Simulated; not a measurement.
All numbers below come from DFT PBE, scalar-relativistic, plane waves, PAW, and for the lanthanide a 4f-in-core norm-conserving potential. All cells share a 660 eV cutoff and Γ-centred k meshes spaced about 0.3 Å⁻¹ or finer (0.25 for metals, 2π included). No spin polarisation.

A search over trial structures of Pr4Sb gave this relaxed cell.

```
Pr Sb
1.0
     2.88493   -7.10970    0.00000
     2.88493    7.10970    0.00000
     0.00000    0.00000    4.35422
Pr Sb
4 1
Cartesian
  2.8849 1.7463 2.1771
  2.8849 4.7306 0.0000
  2.8849 -4.7306 0.0000
  2.8849 -1.7463 2.1771
  0.0000 0.0000 2.1771
```

**Question.** Is it a true minimum?

**Answer.** As far as tested, yes. The phonons on a 1×1×2 q mesh of the computed 5-atom cell show no imaginary mode. (Phonon run: 6×6×8 k mesh, Gaussian smearing of 0.10 eV.) The optical modes at Γ run from 50 to 142 cm⁻¹. Pr on its first site has 2 Sb at 3.37 Å, 7 Pr at 3.49–3.69 Å and 2 Pr at 4.35 Å; Pr on its second site is surrounded by 2 Sb at 3.22 Å, 8 Pr at 3.67–3.72 Å and 2 Pr at 4.35 Å; around Sb lie 8 Pr at 3.22–3.37 Å.

Spin–orbit coupling, which can matter for Sb, is left out. Phonons of metals hang on the k mesh and the smearing.

The lanthanide is trivalent by construction, without f bands, f moments or other valences.

Wall times, where recorded: PBE cell relaxation (5 atoms), 86 s on 4 threads; PBE phonon run, 14 min on 3 threads. They ran on Arm Neoverse V2. Launch command of the longer: `dft run input.yaml --threads 3 --pin off --max-ram 8448MiB --backend cpu --events-out ev --progress --plain --runs-dir out`. Each time covers all that its run computed. The hosts were shared, and the program was a development build.
